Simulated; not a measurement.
Method: DFT PBE, scalar-relativistic, plane waves, PAW. All cells share a 420 eV cutoff and Γ-centred k meshes spaced at most about 0.3 Å⁻¹ (about 0.25 or finer for metals, 2π included). No spin polarisation in the final relaxations.

All energies are static (0 K, no zero-point motion).

Two forms of GeSe were relaxed alike.

A.

Space group F-43m (No. 216). a = 6.348 Å, b = 6.348 Å, c = 6.348 Å, α = 90.00°, β = 90.00°, γ = 90.00°
```
atom  site  symmetry       x       y       z
  Ge    4a      -43m  0.0000  0.0000  0.0000
  Se    4d      -43m  0.2500  0.2500  0.7500
```

B.

Space group P4mm (No. 99). a = 3.491 Å, b = 3.491 Å, c = 4.049 Å, α = 90.00°, β = 90.00°, γ = 90.00°
```tsv
atom	site	symmetry	x	y	z
Ge	1b	4mm	0.5000	0.5000	0.2737
Se	1a	4mm	0.0000	0.0000	0.5599
```

**Question.** Which would you expect to be lower, and how large is the difference?

**Answer.** A is lower, by 12 meV/atom. A has the zinc blende type, space group F-43m (No. 216), 32.0 Å³/atom and no gap on its mesh; B has Ge and Se ordered on bcc sites, space group P4mm (No. 99), 24.7 Å³/atom and no gap. In A, Ge is surrounded by 4 Se at 2.75 Å; Se is surrounded by 4 Ge at 2.75 Å. In B, Ge is surrounded by 4 Se at 2.73 Å; Se has 4 Ge at 2.73 Å. Both come from invented guesses. The part of the Crystallography Open Database at hand lists GeSe in space group No. 62, which no cell shown has.

The k mesh leaves some 4 meV/atom of noise in the energy of each metallic cell. No dispersion correction is applied, so the spacing and binding between layers, chains or molecules are poorly described (P4mm), and this can change margins and order among such cells. The zero gap of F-43m may come from the functional, which often closes small gaps. Cells relaxed within their symmetry can be saddle points.

Time and hardware: of two of the runs behind this (PBE cell relaxation; inputs of 2 atoms), the shorter took 58 s of wall time and the longer 81 s, on one thread of Intel Xeon Platinum 8488C (Sapphire Rapids). Launch command: `dft run input.yaml --threads 1 --pin off --max-ram 2560MiB --backend cpu --events-out ev --progress --plain --runs-dir out`. The hosts were shared with other jobs. The program was a development build.
